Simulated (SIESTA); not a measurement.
Write an ASE script for SIESTA 5.4.2 that does the following.

| Item | Value |
| --- | --- |
| Task | relaxation of cell and atoms |
| Functional | RPBE |
| Potentials or basis | PseudoDojo 0.4 standard (PBE files) |
| Basis | DZP (energy shift 0.002 Ry; radii capped at 9.5 bohr) |
| Grid cutoff | 800 Ry |
| Energy shift | 0.002 Ry |
| k mesh | 7 × 7 × 5 |
| Occupations | fermi-dirac, width 0.05 eV |
| Spin | no spin polarisation |
| force tolerance | 0.02 eV/Å |

The structure of GaF lies in GaF.xyz:

```xyz
2
Lattice="2.8876551000 0.0000000000 0.0000000000 0.0000000000 2.8876551000 0.0000000000 0.0000000000 0.0000000000 3.9161309000" Properties=species:S:1:pos:R:3 pbc="T T T"
Ga     0.0000000000      0.0000000000      0.0000000000
F      1.4438275500      1.4438275500      1.9580654500
```

The cell was built by a generator and needn't be a form met in nature.

The input as run:

run.py

```python
from ase.io import read
from ase.calculators.siesta import Siesta
from ase.units import Ry, GPa
from ase.optimize import LBFGS
from ase.filters import FrechetCellFilter

atoms = read("GaF.xyz")

fdf = {
    'SCFMustConverge': False,
    'OccupationFunction': 'FD',
    'ElectronicTemperature': '0.05 eV',
    'MaxSCFIterations': '120',
    'SCF.Mixer.Method': 'Pulay',
    'SCF.Mixer.Weight': '0.25',
    'SCF.Mixer.History': '8',
    'SCF.DM.Tolerance': '5.0e-05',
    'SCF.H.Tolerance': '1.0e-03 eV',
    'WriteForces': 'true',
    'Charge.Mulliken': 'end',
    'PAO.Basis': ['Ga.1 4', 'n=4 0 2', '  6.899 0.000', 'n=4 1 2', '  9.500 0.000', 'n=3 2 1', '  3.744', 'n=4 2 1', '  9.500'],
}
calc = Siesta(
    label="GaF",
    command="siesta < PREFIX.fdf > PREFIX.out",
    pseudo_path="pseudos",
    pseudo_qualifier="",
    xc=('GGA', 'RPBE'),
    basis_set="DZP",
    mesh_cutoff=800 * Ry,
    energy_shift=0.002 * Ry,
    kpts=[7, 7, 5],
    spin="non-polarized",
    fdf_arguments=fdf,
)
atoms.calc = calc

opt = LBFGS(FrechetCellFilter(atoms), trajectory="relax.traj")
converged = opt.run(fmax=0.02, steps=40)
print("converged:", converged)
print("cell (A):", atoms.cell.cellpar().round(5))
print("scaled positions:")
print(atoms.get_scaled_positions().round(6))
print(f"energy = {atoms.get_potential_energy():.6f} eV")
free = atoms.get_potential_energy(force_consistent=True)
print(f"free energy = {free:.6f} eV")
print("forces (eV/A):")
print(atoms.get_forces(apply_constraint=False).round(6))
print("stress (GPa, Voigt order, tension positive):", (atoms.get_stress() / GPa).round(4))
```

Potentials or basis: PseudoDojo 0.4 standard (PBE files), DZP (energy shift 0.002 Ry; radii capped at 9.5 bohr).

Launch:

```console
$ python run.py
```

Results of the run:

| Property | Result |
| --- | --- |
| Relaxed volume | 16.91 Å³/atom |
| Relaxed cell | a = 3.242 Å, b = 3.242 Å, c = 3.219 Å, α = 90.00°, β = 90.00°, γ = 90.00° |
| Space group after relaxing (to 0.05 Å) | Pm-3m (No. 221) |
| Energy gained by relaxing | 150.9 meV/atom |
| Ionic steps | 9 |
| Pressure after relaxing | 0.0 GPa |
| Band gap on the k mesh | 2.02 eV, indirect (least direct gap 2.18 eV) |

Caveat: semicore shells carry a single zeta, which can move pressures by several GPa and volumes by a few percent; the potentials were made for another functional, which shifts forces and pressure; an odd mesh through Γ misses points on the zone boundary, where band edges often lie; the basis of atomic orbitals isn't converged, which shifts pressures, moduli and gaps.

It took 7.4 min on 1 thread of INTEL(R) XEON(R) PLATINUM 8581C CPU @ 2.10GHz (Emerald Rapids), on a shared host, peak memory 0.41 GiB.
